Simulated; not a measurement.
Step by step: GaSb, relaxation of cell and atoms

Level of theory: DFT, PBE, PAW with the program's default frozen-core files, scalar-relativistic.

Command: `dft run input.yaml --threads 1 --pin off --max-ram 3072MiB --backend cpu --events-out ev --progress --plain --runs-dir out` The run took 85 s on 1 thread of Arm Neoverse V1, on a shared host, peak memory 0.42 GiB.

```yaml
crystal:
  lattice:
    - [4.4492014536, 0.0, 0.0]
    - [-2.2246007268, 3.8531214854, 0.0]
    - [0.0, 0.0, 7.2521983694]
  atoms:
    - { symbol: Ga, position: [0.3333333333, 0.6666666667, 0.0] }
    - { symbol: Ga, position: [0.6666666667, 0.3333333333, 0.5] }
    - { symbol: Sb, position: [0.3333333333, 0.6666666667, 0.376] }
    - { symbol: Sb, position: [0.6666666667, 0.3333333333, 0.876] }
kpoints:
  mp_grid: { grid: [10, 10, 5] }
scf:
  occupations: { method: fermi_dirac, width: 0.05 }
hamiltonian:
  xc: pbe
  pseudopotentials: { kind: paw }
output:
  forces: true
  stress: true
relax:
  f_tol: 0.005
  max_steps: 80
  cell: {}
```

Spin–orbit coupling is left out, though it moves levels of the heavy atoms by tenths of an eV or more.

The cell is built from the wurtzite type as a first guess.

The cutoff is 420 eV; energies and pressures of the walk include the program's estimate of the Pulay term.

Each frame lists the cell vectors (Å), then Cartesian positions (Å) and forces (eV/Å). Free energies count from the first step, -20535.6039 eV.

The walk took 5 evaluations in all; steps that aren't listed are left out.

Step 1: E = 0.0 meV, P = -1.47 GPa

```
cell 4.4492 0.0000 0.0000 -2.2246 3.8531 0.0000 0.0000 0.0000 7.2522
Ga    0.0000    2.5687    0.0000     0.000   0.000   0.017
Ga    2.2246    1.2844    3.6261     0.000   0.000   0.017
Sb    0.0000    2.5687    2.7268     0.000   0.000  -0.017
Sb    2.2246    1.2844    6.3529     0.000   0.000  -0.017
```

Step 2: E = -17.8 meV, P = 0.84 GPa

```
cell 4.3426 0.0000 0.0000 -2.1713 3.7608 0.0000 0.0000 0.0000 7.2074
Ga    0.0000    2.5072    0.0148     0.000   0.000  -0.064
Ga    2.1713    1.2536    3.6185     0.000   0.000  -0.064
Sb    0.0000    2.5072    2.6952     0.000   0.000   0.064
Sb    2.1713    1.2536    6.2989     0.000   0.000   0.064
```

Step 3: E = -24.4 meV, P = -0.04 GPa

```
cell 4.3823 0.0000 0.0000 -2.1912 3.7952 0.0000 0.0000 0.0000 7.2153
Ga    0.0000    2.5301    0.0059     0.000   0.000   0.007
Ga    2.1912    1.2651    3.6135     0.000   0.000   0.007
Sb    0.0000    2.5301    2.7070     0.000   0.000  -0.007
Sb    2.1912    1.2651    6.3147     0.000   0.000  -0.007
```

(1) How does the relaxation end?

Results:

(1) It converges, with a = 4.379 Å, b = 4.379 Å, c = 7.220 Å, α = 90.00°, β = 90.00°, γ = 120.00° (conventional cell, space group P6_3mc). The last solve (on a basis chosen afresh for the final cell, so its energy is not quite comparable) gives E = -23.5 meV, P = 0.00 GPa:
```
cell 4.3791 0.0000 0.0000 -2.1895 3.7924 0.0000 0.0000 0.0000 7.2197
Ga    0.0000    2.5283    0.0071     0.000   0.000  -0.001
Ga    2.1895    1.2641    3.6169     0.000   0.000  -0.001
Sb    0.0000    2.5283    2.7075     0.000   0.000   0.001
Sb    2.1895    1.2641    6.3173     0.000   0.000   0.001
```
